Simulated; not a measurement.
# SrTl: from a trial structure to a relaxed crystal

These are results of DFT PBE, scalar-relativistic, plane waves, PAW, not measurements. Cutoff 420 eV, Γ-centred k mesh, Gaussian smearing, no spin polarisation in the final step.

SrTl was placed on the CuPt (L1_1) structure type (R-3m, No. 166), with Sr in place of Cu, Tl in place of Pt, at a guessed volume.

```xyz
2
Lattice="1.8025 1.0407 5.7414 -1.8025 1.0407 5.7414 0.0000 -2.0814 5.7414" Properties=species:S:1:pos:R:3 pbc="T T T"
Sr    0.0000    0.0000    0.0000
Tl    0.0000    0.0000    8.6121
```

Cell and atoms relax at zero pressure; the relaxation can't lower the symmetry of the start.

Formation energies are uncorrected and refer to the elements' standard structures at the same level.

(1) What does it relax into?

(2) What are its volume, energy, density and gap?

Answers

(1) It keeps R-3m (No. 166). The result has the CuPt (L1_1) structure. Conventional cell: a = 4.095 Å, c = 15.650 Å. Sr has 6 Tl at 3.52 Å and 6 Sr at 4.10 Å; around Tl lie 6 Sr at 3.52 Å and 6 Tl at 4.10 Å.

```
Sr Tl
1.0
     2.04754    1.18215    5.21658
    -2.04754    1.18215    5.21658
     0.00000   -2.36430    5.21658
Sr Tl
1 1
Direct
  0.00000 0.00000 0.00000
  0.50000 0.50000 0.50000
```

(2) The volume per atom is 37.88 Å³. The density is 6.40 g/cm³ and the energy over the elements is -0.25 eV/atom. The gap on the 18×18×18 mesh is 0 eV (a metal).

The final run used a 18×18×18 mesh on its 2-atom cell and 0.10 eV smearing. For metals, differences of a few meV/atom aren't resolved. Spin–orbit coupling is left out. A structure relaxed within its symmetry needn't be a true minimum.

Cost: 3 runs of about 6.2 core-minutes in all, on Arm Neoverse V1 (shared hosts).